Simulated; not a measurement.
The calculation used DFT PBE, scalar-relativistic, plane waves, PAW. Settings: cutoff 420 eV, Γ-centred meshes spaced at most about 0.3 Å⁻¹, and about 0.25 Å⁻¹ or finer for metals (2π included), Gaussian smearing. No spin polarisation.

All energies are static (0 K, no zero-point motion).

Two relaxed structures of BeTeS3:

A.

Space group Pm-3m (No. 221). a = 4.404 Å, b = 4.404 Å, c = 4.404 Å, α = 90.00°, β = 90.00°, γ = 90.00°
| atom | site | symmetry | x | y | z |
| --- | --- | --- | --- | --- | --- |
| Be | 1b | m-3m | 0.5000 | 0.5000 | 0.5000 |
| Te | 1a | m-3m | 0.0000 | 0.0000 | 0.0000 |
| S | 3c | 4/mm.m | 0.5000 | 0.0000 | 0.5000 |

B.

Space group Cmmm (No. 65). a = 4.685 Å, b = 8.385 Å, c = 5.256 Å, α = 90.00°, β = 90.00°, γ = 90.00°
```csv
atom,site,symmetry,x,y,z
Be,2b,mmm,0.5000,0.0000,0.0000
Te,2a,mmm,0.0000,0.0000,0.0000
S,4j,m2m,0.5000,0.2151,0.5000
S,2d,mmm,0.0000,0.0000,0.5000
```

**Question.** Which is lower in energy, and by how much?

**Answer.** A is lower, by 290 meV/atom. A has the cubic perovskite type, space group Pm-3m (No. 221), 17.1 Å³/atom and no gap on its mesh; B has space group Cmmm (No. 65), 20.6 Å³/atom and no gap. The shortest distance is 2.20 Å (Be–S) in A and 2.34 Å (Be–Te) in B. B holds S–S nets (shortest 2.39 Å); in A the shortest S–S distance is 3.11 Å. The denser one is the lower, and pressure would at first widen the difference. Even the lower one lies +0.25 eV/atom against the reference forms of the elements (uncorrected), so neither is stable at this level. In A, around Be lie 6 S at 2.20 Å; Te is surrounded by 12 S at 3.11 Å; around S lie 2 Be at 2.20 Å, 4 Te at 3.11 Å and 8 S at 3.11 Å. In B, Be is surrounded by 2 Te at 2.34 Å; Te is surrounded by 2 Be at 2.34 Å and 2 S at 2.63 Å; S on a site of symmetry m2m is surrounded by 3 S at 2.39–2.41 Å and 2 S at 2.96 Å; 1 more site not described. Both come from invented guesses. The lowest form computed isn't among them: it has space group P-6m2 (No. 187), 26.1 Å³/atom and lies 0.38 eV/atom below the best shown.

These runs have no spin–orbit coupling, which can matter for Te. Cells relaxed within their symmetry can be saddle points. Some types were kept out of the candidates beforehand, so the set may lack a known form.
